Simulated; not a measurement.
## Computed properties of SnGe3O8 (rutile sites, Cmmm)

All numbers come from an electronic-structure code. These are computed values for a non-magnetic cell that may be hypothetical; none is a measurement.

Structure: SnGe3O8 on the sites of the rutile structure (relaxed group Cmmm), at its r2SCAN minimum. It is orthorhombic, Cmmm (No. 65); conventional cell a = 6.313 Å, b = 6.407 Å, c = 5.920 Å, 9.98 Å³ an atom. Ge is surrounded by 6 O at 1.89–1.92 Å; Sn is surrounded by 6 O at 2.02–2.04 Å; O is surrounded by 2 Ge at 1.87–1.89 Å and 1 Sn at 2.02 Å; O is surrounded by 2 Ge at 1.92 Å and 1 Sn at 2.04 Å; Ge is surrounded by 6 O at 1.87–1.96 Å; O is surrounded by 3 Ge at 1.90–1.96 Å.

```cif
data_structure
_symmetry_space_group_name_H-M 'Cmmm'
_symmetry_Int_Tables_number 65
_cell_length_a 6.3130
_cell_length_b 6.4073
_cell_length_c 5.9199
_cell_angle_alpha 90.000
_cell_angle_beta 90.000
_cell_angle_gamma 90.000
_cell_volume 239.46
loop_
_atom_site_label
_atom_site_type_symbol
_atom_site_symmetry_multiplicity
_atom_site_Wyckoff_symbol
_atom_site_fract_x
_atom_site_fract_y
_atom_site_fract_z
_atom_site_occupancy
Ge1 Ge 4 l 0.50000 0.00000 0.25686 1
Sn1 Sn 2 a 0.00000 0.00000 0.00000 1
O1 O 8 o 0.20026 0.00000 0.26635 1
O2 O 4 i 0.50000 0.81826 0.00000 1
Ge2 Ge 2 d 0.00000 0.00000 0.50000 1
O3 O 4 j 0.50000 0.80530 0.50000 1
```

Relaxed lattice by functional, symmetry kept:
```tsv
functional	k mesh	a (Å)	b (Å)	c (Å)	volume (Å³/atom)
PBE	6×6×4	6.420	6.512	5.992	10.44
r2SCAN	6×6×4	6.313	6.407	5.920	9.98
PBEsol	6×6×4	6.338	6.427	5.946	10.09
```

Band edges at fixed r2SCAN geometry:

| level | k mesh | gap (eV) | kind | edges | least direct gap (eV) |
| --- | --- | --- | --- | --- | --- |
| PBE | 6×6×4 | 1.40 | direct | Γ | 1.40 |
| PBE+SOC | 6×6×4 | 1.40 | direct | Γ | 1.40 |
| r2SCAN | 6×6×4 | 2.09 | direct | Γ | 2.09 |
| HSE06 | 4×4×4 | 3.27 | direct | Γ | 3.27 |
| PBE0 | 4×4×4 | 3.99 | direct | Γ | 3.99 |

PBE: smearing of 0.02 eV; the others have fixed occupations.
Wave cutoffs: 420 eV, 500 eV (r2SCAN).

With HSE06 the gap is 3.27 eV and direct, at Γ. Spin-orbit coupling changes the PBE gap by 0.00 eV, to 1.40 eV.

r2SCAN covers 37 % of the step from PBE to HSE06. For gaps to 0.1 eV, spin-orbit coupling (up to 0.01 eV here) can be left out. Among these functionals the gap stays direct.

On the PBEsol cell (a = 6.338 Å, b = 6.427 Å, c = 5.946 Å), with PBEsol: All optical modes at Γ are real, from 130 to 803 cm⁻¹ without the longitudinal term; this says nothing of other wave vectors. The long-range field leaves the highest mode where it is. The program warns that the force constants, and all that is formed from them, aren't settled on this k mesh. The electronic dielectric tensor ε∞ is 4.48, 4.51 and 4.80 along x, y and z. With the ions relaxed, ε⁰ is 14.8, 18.0 and 11.7 along x, y and z. Born charges, averaged over directions: Ge +4.26 to +4.30, Sn +4.24, O -2.14 e. The program notes that the ground state's band table doesn't vouch for all the bands that the response reads.

Only the levels marked +SOC include spin-orbit coupling.

The meshes of the hybrids are coarse, so their gaps aren't converged to the digits shown.

Time and hardware: 9 timed runs behind this took 5.9 to 81 s of wall time each (median 16 s), on one NVIDIA H100 GPU, with 2 threads of AMD EPYC 7R13 (Zen 3). For example: r2SCAN single point, 5.9 s; PBE band structure, 9.1 s; r2SCAN relaxation, 11 s; PBE relaxation, 16 s; PBE0 single point, 75 s; HSE06 single point, 81 s. Each time covers all that its run computed. The hosts were shared, and the program was a development build.
